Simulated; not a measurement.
The elements of this relaxed trial crystal are hidden behind letters.

```
lattice vectors (Å)
   2.3120   -1.8626    0.0000
   2.3120    1.8626    0.0000
  -0.3792    0.0000    3.7567
fractional positions
X 0.5000 0.5000 0.0000
Z 0.0000 0.0000 0.5000
```

Method: DFT PBE, scalar-relativistic, plane waves, PAW. Cutoff 420 eV, Γ-centred 20×20×14 mesh (2-atom cell), Gaussian smearing of 0.10 eV, no spin polarisation.

- Space group: C2/m (No. 12)
- Conventional cell: a = 4.624 Å, b = 3.725 Å, c = 3.776 Å, β = 95.8°
- Volume per atom: 16.18 Å³
- Density: 6.18 g/cm³
- Formation energy: −0.47 eV/atom
- Gap on the 20×20×14 mesh of the 2-atom cell: 0 eV (a metal)

Energies are uncorrected and count from the elements' standard states at the same level.

Question: X is a d-block element of period 4 and Z is a p-block element of period 4. Which elements are they?

Answer: X = Ti, Z = Ge, so the formula is TiGe. Density times volume gives a mean mass of 6.18 × 16.18/1.6605 = 60.2 u per atom, and this set has 60.2 u. Ti is surrounded by 4 Ge at 2.65 Å, 2 Ge at 2.83 Å, 4 Ti at 2.97 Å and 2 Ge at 3.13 Å; around Ge lie 4 Ti at 2.65 Å, 2 Ti at 2.83 Å, 4 Ge at 2.97 Å and 2 Ti at 3.13 Å. Other sets within the hints have nearly the same mass, so mass alone doesn't settle it; this one was computed.

This cell was reached by moving the atoms of another relaxed cell at random and relaxing again, last within the group found; it had no such test of its own.

Wall-clock times with 2 atoms in the input, where recorded: PBE single point (2 runs), 0.81 to 3.5 s each; PBE cell relaxation, 1.8 min. They ran on one thread of Intel Xeon 6975P-C (Granite Rapids). Launch command: `dft run input.yaml --threads 1 --pin off --max-ram 2560MiB --backend cpu --events-out ev --progress --plain --runs-dir out`. This isn't a like-for-like benchmark. The hosts were shared with other jobs. The program was a development build.
